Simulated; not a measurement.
The system is NbTe2.

```
CELL_PARAMETERS angstrom
4.06290 0.00000 0.00000
-2.03145 3.51857 0.00000
0.00000 0.00000 6.55430
ATOMIC_POSITIONS crystal
Nb 0.00000 0.00000 0.00000
Te 0.33333 0.66667 0.25200
Te 0.66667 0.33333 0.74800
```

Measurements of this composition are mostly on another form, of space group No. 12.

Base run:

- Program: an electronic-structure code
- Functional: PBEsol
- Potentials or basis: built-in PAW
- Cutoff: 420 eV (not typed: the program's choice for these potentials)
- k mesh: 5 × 5 × 3
- Occupations: gaussian, width 0.05 eV
- Spin: collinear spin, ferromagnetic start
- Starting moments: [0.5, 0.0, 0.0] μB
- Hubbard terms: Nb d U = 8 eV

Its results: band gap on the k mesh none (metal or under the smearing width); pressure 2.8 GPa; net moment 1.72 μB per cell; largest force 0.646 eV/Å.

The run is repeated on the same cell with these changes: hubbard terms from Nb d U = 8 eV to none; hubbard projectors from ortho-atomic (the default) to none. What comes out?

Band gap on the k mesh none (metal or under the smearing width); pressure -6.6 GPa; net moment 0.00 μB per cell; largest force 0.036 eV/Å.

Caveats: this functional lacks dispersion, which binds the layers, so the pressure and a relaxed spacing across them are unreliable; the PAW data sets come from PBE, with cores solved anew for the run's functional, which leaves a small shift of forces and pressure; the magnetic or orbital state may not be the lowest (some runs); the U is typed as a test and isn't derived for this compound (some runs); the starting moments weren't kept (some runs).

Wall-clock times with 3 atoms in the input: PBEsol single point, 2.5 s; PBEsol+U single point, 22 s. They ran on 2 threads of Arm Neoverse V2. Launch command: `dft run input.yaml --threads 2 --pin off --max-ram 5632MiB --backend cpu --events-out ev --progress --plain --runs-dir out`. The times give a sense of scale, and aren't a controlled comparison. The hosts were shared with other jobs. The program was a development build.
